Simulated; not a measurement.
Level of theory: DFT PBE, scalar-relativistic, plane waves, PAW. All cells share a 420 eV cutoff and Γ-centred k meshes spaced at most about 0.3 Å⁻¹ (about 0.25 or finer for metals, 2π included). No spin polarisation.

These are static total energies at zero pressure.

Two relaxed structures of BC7:

1.

```xyz
16
Lattice="5.0465 0.0000 0.0000 -2.5232 4.3704 0.0000 0.0000 0.0000 8.6307" Properties=species:S:1:pos:R:3 pbc="T T T"
B     0.0000    2.9136    0.0000
B     2.5232    1.4568    0.0000
C     3.7850    0.7283    4.3154
C     1.2618    3.6421    4.3154
C     0.0000    2.9136    4.3154
C     2.5232    2.9138    4.3154
C    -1.2618    3.6421    4.3154
C     2.5232    1.4568    4.3154
C     1.2615    0.7283    4.3154
C     0.0000    1.4566    4.3154
C     2.5232    2.9758    0.0000
C     1.3155    3.6731    0.0000
C     3.8387    0.6973    0.0000
C     0.0000    1.3946    0.0000
C     1.2078    0.6973    0.0000
C    -1.3155    3.6731    0.0000
```

2.

```xyz
8
Lattice="2.5198 1.4548 4.3254 -2.5198 1.4548 4.3254 0.0000 -2.9096 4.3254" Properties=species:S:1:pos:R:3 pbc="T T T"
B     0.0000    0.0000    0.0003
C     1.2455    0.7191    8.6509
C     0.0000    1.4135    8.6509
C    -1.2455    0.7191    8.6509
C    -1.2241   -0.7067    8.6509
C     0.0000   -1.4382    8.6509
C     1.2241   -0.7067    8.6509
C     0.0000    0.0000    4.3251
```

Question: Which would you expect to be lower, and how large is the difference?

Answer: Cell 1 is lower, by 31 meV/atom. Cell 1 has space group P6/mmm (No. 191), 11.9 Å³/atom and no gap on its mesh; cell 2 has space group R3m (No. 160), 11.9 Å³/atom and no gap. Cell 1 and cell 2 both hold C–C nets. Even the lower one lies +0.13 eV/atom against the reference forms of the elements (uncorrected), so neither is stable at this level. In cell 1, B has 3 C at 1.52 Å; C on a site of symmetry mm2 has 3 C at 1.46 Å; C on a site of symmetry -6m2 has 3 C at 1.46 Å; 1 more site not described. In cell 2, around B lie 3 C at 1.50 Å; C on a site of symmetry m has 3 C at 1.43–1.47 Å; C on a second site of symmetry m has 2 C at 1.43 Å and 1 B at 1.50 Å; 1 more site not described. Both come from invented guesses.

No dispersion correction is applied, so the spacing and binding between layers, chains or molecules are poorly described (P6/mmm, R3m), and this can change margins and order among such cells. In R3m an odd number of electrons in the primitive cell allows no gap without spin; a larger cell or a magnetic state could open one. Cells relaxed within their symmetry can be saddle points.
